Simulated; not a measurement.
## CsCl-type BaZn

Method: PBE, scalar-relativistic; no spin polarisation; PAW, 420 eV, 8×8×8 k-mesh, Gaussian smearing of 0.05 eV. The datasets are the program's generated set soft_2.

```
Ba Zn
1.0
     4.09928    0.00000    0.00000
     0.00000    4.09928    0.00000
     0.00000    0.00000    4.09928
Ba Zn
1 1
Direct
  0.00000 0.00000 0.00000
  0.50000 0.50000 0.50000
```

The cell came from substitution into a structure type; no database entry of this phase was matched, which doesn't show that none exists.

The geometry was relaxed with PBE and stays fixed; the gap of the first row includes a band path, the others are on their meshes. A negative pressure means that the level wants a smaller cell.

| level | k-mesh | gap (eV) | P (GPa) | rough cost (core-min) |
| --- | --- | --- | --- | --- |
| PBE | 8×8×8 | metal | 0.0 | – |
| r²SCAN | 8×8×8, 500 eV | metal | -0.4 | 0.14 |
| PBEsol | 8×8×8 | metal | -1.7 | 0.06 |

**Question.** Give the gap and the pressure for PBE with spin–orbit coupling (8×8×8).

**Answer.** Gap zero (metallic), pressure 0.0 GPa; cost roughly 27 core-seconds.

**Question.** And under LDA (8×8×8): gap, pressure?

**Answer.** Gap zero (metallic), pressure -2.8 GPa; cost about 3 core-seconds.

**Why the levels differ.**

To first order a pressure P at this geometry moves the equilibrium volume by ΔV/V ≈ P/B0, with B0 = 18.9 GPa from PBE's equation of state: r²SCAN −0.42/18.9 = −2.2 %, about 33.7 Å³/atom; PBEsol −1.65/18.9 = −8.7 %, about 31.4 Å³/atom (from 34.44). These are estimates, not relaxations, and those over 6 % overshoot where the cell shrinks, since it stiffens.

The pressures rise from LDA over PBEsol to PBE. The gradient terms favour an uneven density and so weaken the binding; PBEsol's are smaller than PBE's, and LDA has none.

Pressures are a third of the stress tensor's trace; costs are rough, on shared cores (Arm Neoverse V1).
